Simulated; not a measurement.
**SnCl4 — ³⁷Cl NMR of the central transition**

Cell: a computed structure from the Materials Project (it need not be an observed phase), ions relaxed with PBE at fixed cell.

```cif
data_SnCl4
_symmetry_space_group_name_H-M 'P2_1/c'
_symmetry_Int_Tables_number 14
_cell_length_a 9.9677
_cell_length_b 6.7874
_cell_length_c 10.0888
_cell_angle_alpha 90.000
_cell_angle_beta 102.991
_cell_angle_gamma 90.000
loop_
_atom_site_label
_atom_site_type_symbol
_atom_site_symmetry_multiplicity
_atom_site_Wyckoff_symbol
_atom_site_fract_x
_atom_site_fract_y
_atom_site_fract_z
Sn Sn 4 e 0.2521 0.9223 0.1313
Cl5 Cl 4 e 0.3083 0.0838 0.9491
Cl9 Cl 4 e 0.4396 0.5744 0.8149
Cl13 Cl 4 e 0.1881 0.8992 0.5716
Cl17 Cl 4 e 0.0704 0.4157 0.6927
```

One atom of each set is listed.

Level of theory: DFT, PBEsol, plane waves and PAW, scalar-relativistic, 420 eV cutoff, Γ-centred 3×4×3 k-points, Fermi–Dirac smearing 0.02 eV.

³⁷Cl has I = 3/2 and Q = -63.93 mb (Pyykkö 2018); at 35.2 T its Larmor frequency is ν₀ = 122.4 MHz. Only the quadrupole interaction is simulated: positions count from each site's isotropic chemical shift, and shift anisotropy, dipolar and J coupling are left out.

Task: Simulate the second-order pattern (static powder, Gaussian broadening 50 kHz) of site Cl17 (1 Sn at 2.32 Å).

Result: The calculation gives C_Q = -39.5 MHz and η = 0.02, so ν_Q = 19.7 MHz and the centre of gravity lies at -2600 ppm (-318 kHz).

offset (kHz), height and a bar:
```
  -1183.4          0 
  -1122.4          7 ##
  -1061.4        100 ##############################
  -1000.4         98 #############################
   -939.4         63 ###################
   -878.4         51 ###############
   -817.4         45 ##############
   -756.4         41 ############
   -695.4         38 ###########
   -634.4         36 ###########
   -573.4         34 ##########
   -512.4         33 ##########
   -451.4         32 ##########
   -390.4         31 #########
   -329.4         30 #########
   -268.4         30 #########
   -207.3         30 #########
   -146.3         30 #########
    -85.3         30 #########
    -24.3         29 #########
     36.7         24 #######
     97.7         24 #######
    158.7         25 #######
    219.7         26 ########
    280.7         28 #########
    341.7         31 #########
    402.7         35 ###########
    463.7         42 #############
    524.7         61 ##################
    585.7         85 ##########################
    646.7          9 ###
    707.7          0
```

At Cl17 V_zz points along its bond to Sn (within 1°).

With ν_Q/ν₀ up to 0.16, terms beyond second order are no longer negligible.

Without spin–orbit coupling (the program notes it for Sn) the gradients can shift by some per cent, and by up to a factor of two, as the program warns.

The run behind this (20 atoms in its input) took 2 min (wall time) on one thread of Arm Neoverse V1. Launch command: `dft run input.yaml --threads 1 --pin off --max-ram 3072MiB --backend cpu --events-out ev --progress --plain --runs-dir out`. The host was shared with other jobs. The program was a development build.
